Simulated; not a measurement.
(Al,In)As: orderings on the zincblende lattice

Small ordered supercells, each relaxed with r2SCAN in a PAW code; x is the share of In. They stand for particular orderings, not for the random alloy. All cells are spin-unpolarised, without nuclear motion, and some may be hypothetical.

- Al3InAs4 (R3m, 8 atoms): space group R3m (No. 160), trigonal; conventional cell a = 4.088 Å, c = 40.122 Å, 24.20 Å³ an atom. Al is surrounded by 4 As at 2.44–2.49 Å; Al is surrounded by 4 As at 2.46–2.49 Å; Al is surrounded by 4 As at 2.46–2.48 Å; In is surrounded by 4 As at 2.57–2.64 Å; As is surrounded by 4 Al at 2.46–2.49 Å; As is surrounded by 3 Al at 2.48 Å and 1 In at 2.64 Å; As is surrounded by 1 Al at 2.44 Å and 3 In at 2.57 Å.
- Al3InAs4 (P-4m2, 8 atoms): the symmetry is P-4m2 (No. 115, tetragonal); a = 4.087 Å, c = 11.571 Å in the conventional setting, 24.16 Å³ an atom. Al has 4 As at 2.46–2.47 Å; As has 4 Al at 2.47 Å; Al has 4 As at 2.47 Å; As has 2 Al at 2.46 Å and 2 In at 2.61 Å; In has 4 As at 2.61 Å.
- AlInAs2 (P-4m2, 4 atoms): it is tetragonal, P-4m2 (No. 115); conventional cell a = 4.161 Å, c = 5.889 Å, 25.49 Å³ an atom. Al is surrounded by 4 As at 2.48 Å; As is surrounded by 2 Al at 2.48 Å and 2 In at 2.62 Å; In is surrounded by 4 As at 2.62 Å.
- AlIn2As3 (P3m1, 6 atoms): space group P3m1 (No. 156), trigonal; conventional cell a = 4.216 Å, c = 10.337 Å, 26.52 Å³ an atom. Around Al lie 4 As at 2.45–2.54 Å; around In lie 4 As at 2.61–2.65 Å; around In lie 4 As at 2.61–2.63 Å; around As lie 3 Al at 2.54 Å and 1 In at 2.65 Å; around As lie 4 In at 2.61–2.63 Å; around As lie 1 Al at 2.45 Å and 3 In at 2.61 Å.
- AlIn3As4 (Pmm2, 8 atoms): the symmetry is Pmm2 (No. 25, orthorhombic); a = 4.239 Å, b = 8.482 Å, c = 5.993 Å in the conventional setting, 26.94 Å³ an atom. Al is surrounded by 4 As at 2.46–2.50 Å; As is surrounded by 2 Al at 2.50 Å and 2 In at 2.64 Å; In is surrounded by 4 As at 2.63–2.64 Å; As is surrounded by 1 Al at 2.46 Å and 3 In at 2.63–2.65 Å; In is surrounded by 4 As at 2.63–2.65 Å; As is surrounded by 4 In at 2.63 Å.

d is direct, i indirect.
```json
{"cell": "AlAs (zincblende)", "x": "0", "volume (Å³/atom)": "22.88", "gap, PBE (eV)": "1.46 i (Γ → X)", "gap, r2SCAN (eV)": "1.81 i (Γ → X)", "gap, HSE06 (eV)": "2.09 i (Γ → X)"}
{"cell": "Al3InAs4 (R3m, 8 atoms)", "x": "0.250", "volume (Å³/atom)": "24.20", "gap, PBE (eV)": "0.97 d (Γ)", "gap, r2SCAN (eV)": "1.41 i (Γ → F)", "gap, HSE06 (eV)": "1.69 i (Γ → F)"}
{"cell": "Al3InAs4 (P-4m2, 8 atoms)", "x": "0.250", "volume (Å³/atom)": "24.16", "gap, PBE (eV)": "1.24 d (Γ)", "gap, r2SCAN (eV)": "1.76 i (Γ → M)", "gap, HSE06 (eV)": "2.04 i (Γ → M)"}
{"cell": "AlInAs2 (P-4m2, 4 atoms)", "x": "0.500", "volume (Å³/atom)": "25.49", "gap, PBE (eV)": "0.68 d (Γ)", "gap, r2SCAN (eV)": "1.20 d (Γ)", "gap, HSE06 (eV)": "1.49 d (Γ)"}
{"cell": "AlIn2As3 (P3m1, 6 atoms)", "x": "0.667", "volume (Å³/atom)": "26.52", "gap, PBE (eV)": "0.21 d (Γ)", "gap, r2SCAN (eV)": "0.69 d (Γ)", "gap, HSE06 (eV)": "0.96 d (Γ)"}
{"cell": "AlIn3As4 (Pmm2, 8 atoms)", "x": "0.750", "volume (Å³/atom)": "26.94", "gap, PBE (eV)": "0.13 d (Γ)", "gap, r2SCAN (eV)": "0.60 d (Γ)", "gap, HSE06 (eV)": "0.89 d (Γ)"}
{"cell": "InAs (zincblende)", "x": "1", "volume (Å³/atom)": "28.50", "gap, PBE (eV)": "0", "gap, r2SCAN (eV)": "0.08 d (Γ)", "gap, HSE06 (eV)": "0.36 d (Γ)"}
```

Against the straight line between the end members the volume departs by -0.4 % (Al3InAs4 (R3m, 8 atoms)), -0.5 % (Al3InAs4 (P-4m2, 8 atoms)), -0.8 % (AlInAs2 (P-4m2, 4 atoms)), -0.4 % (AlIn2As3 (P3m1, 6 atoms)), -0.6 % (AlIn3As4 (Pmm2, 8 atoms)).

Spin-orbit coupling is left out, which matters wherever the heavy atoms make up the band edges.

Gaps or overlaps of about a tenth of an eV are at the limit of these meshes: between the points read a gap can be smaller or closed.

The meshes of the hybrids are coarse, so their gaps aren't converged to the digits shown.

Cost: 36 timed runs behind this (inputs of 2 to 8 atoms) took 0.92 s to 3 min of wall time each (median 26 s), on 2 to 4 threads of various AMD EPYC and Arm Neoverse processors, plus one NVIDIA H100 GPU for 2 of the runs. Among them: r2SCAN single point (7 runs), 1.4 to 56 s each on 2 to 4 threads; PBE band structure (7 runs), 0.92 to 30 s each on 2 to 4 threads; PBE relaxation (7 runs), 3 s to 2.5 min each on 2 to 4 threads; r2SCAN relaxation (7 runs), 4.5 to 93 s each on 2 to 4 threads; HSE06 single point (7 runs), 25 s to 3 min each on 2 to 4 threads, plus one NVIDIA H100 GPU for 2 of the runs. Launch command of the longest: `dft run input.yaml --threads 4 --pin off --max-ram 6451MiB --backend cpu --events-out ev --progress --plain --runs-dir out`. The times give a sense of scale, and aren't a controlled comparison. The hosts were shared, and the program was a development build.
